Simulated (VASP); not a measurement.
Runs of VASP 6.6.1 on ZrB. The structure is orthorhombic, space group Pmm2 (No. 25). The conventional cell has a = 3.306 Å, b = 3.355 Å, c = 2.943 Å, α = 90.00°, β = 90.00°, γ = 90.00°. Zr (site symmetry mm2) has 8 B at 2.60 to 2.99 Å and 2 Zr at 2.94 Å as nearest neighbours. B (site symmetry mm2) has 8 Zr at 2.60 to 2.99 Å and 2 B at 2.94 Å as nearest neighbours. The cell was built by a generator and needn't be a form met in nature.

| task | level | cell | cutoff (eV) | smearing | gap on the mesh (eV) | pressure (GPa) | relaxed volume (Å³/atom) | largest force (eV/Å) |
| --- | --- | --- | --- | --- | --- | --- | --- | --- |
| relaxation of cell and atoms | PBE | relaxed | 600 | gaussian 0.05 eV | none | 0.0 | (a) | - |
| relaxation of cell and atoms | revPBE+D3(BJ) | relaxed | 580 | gaussian 0.1 eV | none | 0.0 | 13.12 | - |
| relaxation of the atoms | RPBE | atoms relaxed | 520 | gaussian 0.05 eV | none | -16.9 | - | 0.01 |
| single point | PBE | as given | 520 | fermi-dirac 0.05 eV | none | -16.1 | - | 0.20 |

Alike in all rows: potentials or basis VASP PAW PBE potentials, release 64 (Zr_sv, B); no spin polarisation; k mesh 8 × 8 × 9.

**Question.** Estimate the missing entries.

**Answer.** (a) 13.73.

Caveats: the volume moved by over 15 % at a fixed basis, so the end points are rough (some runs); the PAW data sets were made with another functional, which shifts forces and pressure a little (some runs); pairwise dispersion overbinds metals, which lowers pressure and volume (some runs); so large a pressure means that the cell lies far from this level's equilibrium, or that cutoff or potentials fall short (some runs).

A k mesh can miss the band edges, and the runs leave out spin-orbit coupling on Zr.

A gap of «none» marks a metal or a gap under the smearing width.

Not every run made on this cell is shown here.

Wall time of the runs with 2 atoms in the input: PBE single point, 79 s; RPBE relaxation, 7.1 min; PBE cell relaxation, 11 min; revPBE+D3(BJ) cell relaxation, 13 min. They ran on one MPI rank of AMD EPYC 7R43 (Zen 3). Launch command: `mpirun -np 1 vasp_std > vasp.out`. Each time covers all that its run computed. The hosts were shared with other jobs.
